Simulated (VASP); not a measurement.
Set up this calculation in VASP 6.6.1, as the native input.

* Task: single point
* Functional: PBE0(alpha)
* Potentials or basis: VASP PAW PBE potentials, release 64 (Cu, F)
* Cutoff: 520 eV
* k mesh: 5 × 5 × 3
* Occupations: fermi-dirac, width 0.05 eV
* Spin: no spin polarisation
* Share of exact exchange: 0.25
* Grid for exact exchange (PRECFOCK): Fast
* Exchange at q = 0: truncated
* Further INCAR settings: ALGO = Normal; EDIFF = 1e-06

The system is CuF2.

```xyz
3
Lattice="2.9367 0.0000 0.0000 -1.4683 2.5432 0.0000 0.0000 0.0000 4.7375" Properties=species:S:1:pos:R:3 pbc="T T T"
Cu    0.0000    0.0000    0.0000
F     0.0000    1.6955    1.1938
F     1.4683    0.8477    3.5436
```

The cell comes from a database or a generator and needn't be the stable form of this composition.

The input as run:

POSCAR

```
CuF2
1.0
    2.9366921300      0.0000000000      0.0000000000
   -1.4683460700      2.5432499900      0.0000000000
    0.0000000000      0.0000000000      4.7374939100
Cu F
1 2
Direct
    0.0000000000      0.0000000000      0.0000000000
    0.3333333333      0.6666666667      0.2520000000
    0.6666666667      0.3333333333      0.7480000000
```

INCAR.step1

```
SYSTEM = CuF2
PREC     = Accurate       ! precision mode
ENCUT    = 520            ! plane-wave cutoff, eV
EDIFF    = 1E-5           ! SCF threshold, eV
ISMEAR   = -1             ! smearing method
SIGMA    = 0.05           ! smearing width, eV
LREAL    = .FALSE.        ! projectors in reciprocal space
LASPH    = .TRUE.         ! aspherical terms in the spheres
NELM     = 100            ! most SCF steps
ALGO     = Normal         ! electronic algorithm
ISIF     = 2              ! what is computed and relaxed
LWAVE    = .TRUE.         ! write WAVECAR
LCHARG   = .FALSE.        ! write CHGCAR
GGA      = PE             ! functional
```

INCAR.step2

```
SYSTEM = CuF2
PREC     = Accurate       ! precision mode
ENCUT    = 520            ! plane-wave cutoff, eV
EDIFF    = 1E-6           ! SCF threshold, eV
ISMEAR   = -1             ! smearing method
SIGMA    = 0.05           ! smearing width, eV
LREAL    = .FALSE.        ! projectors in reciprocal space
LASPH    = .TRUE.         ! aspherical terms in the spheres
NELM     = 100            ! most SCF steps
ALGO     = Normal         ! electronic algorithm
ISIF     = 2              ! what is computed and relaxed
LWAVE    = .FALSE.        ! write WAVECAR
LCHARG   = .FALSE.        ! write CHGCAR
GGA      = PE             ! functional
LHFCALC  = .TRUE.         ! exact exchange
AEXX     = 0.25           ! exact-exchange fraction
PRECFOCK = Fast         
HFRCUT   = -1           
ISTART   = 1
```

KPOINTS

```
Automatic mesh
0
G
  5 5 3
  0 0 0
```

Potentials or basis: VASP PAW PBE potentials, release 64 (Cu, F).

Launch:

```console
$ cat potpaw_PBE.64/Cu/POTCAR potpaw_PBE.64/F/POTCAR > POTCAR
$ cp INCAR.step1 INCAR
$ mpirun -np 1 vasp_std > vasp.out
$ cp INCAR.step2 INCAR
$ mpirun -np 1 vasp_std > vasp.out
```

It gave:

The pressure is -3.1 GPa and the largest force is 1.568 eV/Å. The band gap on the k mesh is none (metal or under the smearing width).

Caveat: the k mesh is coarse (spacing up to 0.49 Å⁻¹), so the values aren't converged, least of all with exact exchange; the PAW data sets were made with another functional, which shifts forces and pressure a little; an odd number of electrons without spin polarisation forces a metal; a magnetic or distorted state may lie lower; the run has no spin polarisation.

Wall time 4.6 min on 1 thread of Intel(R) Xeon(R) Platinum 8488C (Sapphire Rapids), on a shared host, peak memory 0.15 GiB.
